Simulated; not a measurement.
Level of theory: DFT PBE, scalar-relativistic, plane waves, PAW. Settings: cutoff 420 eV, Γ-centred meshes spaced at most about 0.3 Å⁻¹, and about 0.25 Å⁻¹ or finer for metals (2π included), Gaussian smearing. No spin polarisation.

Temperature and zero-point effects are left out.

Two forms of Bi3F were relaxed alike.

1.

```yaml
crystal:
  lattice:
    - [5.46774, 0.00000, 0.00000]
    - [-2.73387, 4.73521, 0.00000]
    - [0.00000, 0.00000, 4.60539]
  atoms:
    - { symbol: Bi, position: [0.00000, 0.00000, 0.50000] }
    - { symbol: Bi, position: [0.33333, 0.66667, 0.00000] }
    - { symbol: Bi, position: [0.66667, 0.33333, 0.00000] }
    - { symbol: F, position: [0.00000, 0.00000, 0.00000] }
```

2.

```yaml
crystal:
  lattice:
    - [0.00000, 3.75608, 3.75608]
    - [3.75608, 0.00000, 3.75608]
    - [3.75608, 3.75608, 0.00000]
  atoms:
    - { symbol: Bi, position: [0.50000, 0.50000, 0.50000] }
    - { symbol: Bi, position: [0.25000, 0.25000, 0.25000] }
    - { symbol: Bi, position: [0.75000, 0.75000, 0.75000] }
    - { symbol: F, position: [0.00000, 0.00000, 0.00000] }
```

**Question.** Which form is favoured at zero pressure, and by what margin per atom?

**Answer.** Cell 2 is lower, by 66 meV/atom. Cell 1 has space group P6/mmm (No. 191), 29.8 Å³/atom and no gap on its mesh; cell 2 has the BiF3 (D0_3) type, space group Fm-3m (No. 225), 26.5 Å³/atom and no gap. Counting Bi atoms around F (those within 1.25 times the shortest such distance or 1.15 times the sum of covalent radii; a plus sign parts nearer from farther groups; the shortest distance is added where it is long for a bond), cell 1 has F 2 and cell 2 has F 8+6 from 3.3 Å. The denser one is the lower, and pressure would at first widen the difference. In cell 1, Bi on a site of symmetry 6/mmm has 2 F at 2.30 Å; around Bi on a site of symmetry -6m2 lie 3 Bi at 3.16 Å and 3 F at 3.16 Å; around F lie 2 Bi at 2.30 Å and 6 Bi at 3.16 Å. In cell 2, Bi on a site of symmetry m-3m has 8 Bi at 3.25 Å and 6 F at 3.76 Å; around Bi on a site of symmetry -43m lie 4 Bi at 3.25 Å, 4 F at 3.25 Å and 6 Bi at 3.76 Å; F has 8 Bi at 3.25 Å and 6 Bi at 3.76 Å (long contacts). Both come from invented guesses. The lowest form computed isn't among them: it has space group P4/mmm (No. 123), 25.8 Å³/atom and lies 38 meV/atom below the best shown.

Spin–orbit coupling, which can matter for Bi, is left out. Cells relaxed within their symmetry can be saddle points. Some candidate types were left out of the draw beforehand, so a known form may be missing.
